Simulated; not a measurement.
# RaS: the cost of one run

Method: DFT r²SCAN, scalar-relativistic, plane waves, PAW.

## (1) The system as given

The structure is cubic, space group Fm-3m (No. 225). The conventional cell has a = 6.622 Å, b = 6.622 Å, c = 6.622 Å, α = 90.00°, β = 90.00°, γ = 90.00°. Around Ra (site symmetry m-3m) lie 6 S at 3.31 Å. S (site symmetry m-3m) is surrounded by 6 Ra at 3.31 Å.

As a file:

```
Ra S
1.0
     0.00000    3.31117    3.31117
     3.31117    0.00000    3.31117
     3.31117    3.31117    0.00000
Ra S
1 1
Direct
  0.50000 0.50000 0.50000
  0.00000 0.00000 0.00000
```

An earlier run at r²SCAN left this cell at 36.303 Å³/atom and 0.00 GPa (6×6×6 mesh).

Volume factors to run: 0.980, 1.020, 0.960, 1.040, 1.070.

## (2) Scaling the volume by 0.980

Input file input.yaml:

```yaml
crystal:
  lattice:
    - [0.0, 3.2889470516, 3.2889470516]
    - [3.2889470516, 0.0, 3.2889470516]
    - [3.2889470516, 3.2889470516, 0.0]
  atoms:
    - { symbol: Ra, position: [0.5, 0.5, 0.5] }
    - { symbol: S, position: [0.0, 0.0, 0.0] }
basis:
  ecutwfc: 600
  ecutrho_ratio: 5
kpoints:
  mp_grid: { grid: [6, 6, 6] }
hamiltonian:
  xc: r2scan
scf:
  occupations: { method: gaussian, width: 0.05 }
output:
  forces: true
  stress: true
  eigenvalues: true
```

Q: Estimate wall time and peak memory on 2 threads of an x86-64 CPU, shared host.

About 16 s, with a peak of 0.84 GiB.
